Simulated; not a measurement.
# Cu2WS4: the cost of one run

Method: DFT PBE+D3(BJ), scalar-relativistic, plane waves, PAW.

40 further runs of the same task are left out: 1 that didn't finish, 39 set aside as unsound or not needed.

### Step 1. The starting structure

Symmetry: P-42m, No. 111, tetragonal system. Conventional cell: a = 5.414 Å, b = 5.414 Å, c = 5.484 Å, α = 90.00°, β = 90.00°, γ = 90.00°. Around Cu (site symmetry 222) lie 4 S at 2.31 Å. Around W (site symmetry -42m) lie 4 S at 2.23 Å. S (site symmetry m) is surrounded by 1 W at 2.23 Å and 2 Cu at 2.31 Å.

Coordinates:

```
CELL_PARAMETERS angstrom
5.41401 0.00000 0.00000
0.00000 5.41401 0.00000
0.00000 0.00000 5.48393
ATOMIC_POSITIONS crystal
Cu 0.00000 0.50000 0.00000
Cu 0.50000 0.00000 0.00000
W 0.00000 0.00000 0.00000
S 0.23815 0.76185 0.23519
S 0.76185 0.76185 0.76481
S 0.23815 0.23815 0.76481
S 0.76185 0.23815 0.23519
```

Source of the structure: the Materials Project (structure only).

### Step 6. Setting up the map

Atoms count from 1 in the order of the input.

The energy is mapped over a free internal coordinate and the cell.

- shift of S4 along [-1 1 0], its symmetry partners moved as symmetry demands (measured in the relaxed cell): 9 values from −0.269 to 0.269 Å
- volume per atom at fixed shape: 9 values from 19.27 to 22.62 Å³

Nothing else is relaxed (all other coordinates fixed). Energies count from the relaxed crystal. Points are written as (first, second).

(The set-up runs are not shown.)

### Step 7. Point (0.269 Å, 19.27 Å³)

Contents of input.yaml:

```yaml
crystal:
  lattice:
    - [5.2317019369, 0.0, 0.0]
    - [0.0, 5.2317019369, 0.0]
    - [0.0, 0.0, 4.9272387842]
  atoms:
    - { symbol: Cu, position: [0.0, 0.5, 0.0] }
    - { symbol: Cu, position: [0.5, 0.0, 0.0] }
    - { symbol: W, position: [0.0, 0.0, 0.0] }
    - { symbol: S, position: [0.2050600743, 0.7949399257, 0.2564612487] }
    - { symbol: S, position: [0.7949399257, 0.7949399257, 0.7435387513] }
    - { symbol: S, position: [0.2050600743, 0.2050600743, 0.7435387513] }
    - { symbol: S, position: [0.7949399257, 0.2050600743, 0.2564612487] }
basis:
  ecutwfc: 520.0
kpoints:
  mp_grid: { grid: [6, 6, 6] }
hamiltonian:
  xc: pbe
  dispersion: d3bj
scf:
  occupations: { method: gaussian, width: 0.05 }
output:
  forces: true
  stress: true
  eigenvalues: true
```

Started as:

```
> dft run input.yaml --threads 4 --pin off --max-ram 8192MiB --backend cpu --events-out ev --progress --plain --runs-dir out
```

**Question.** How long does this run take on 4 threads of Arm Neoverse V2, shared host, and how much memory does it need?

About 7.5 s, with a peak of 0.61 GiB.
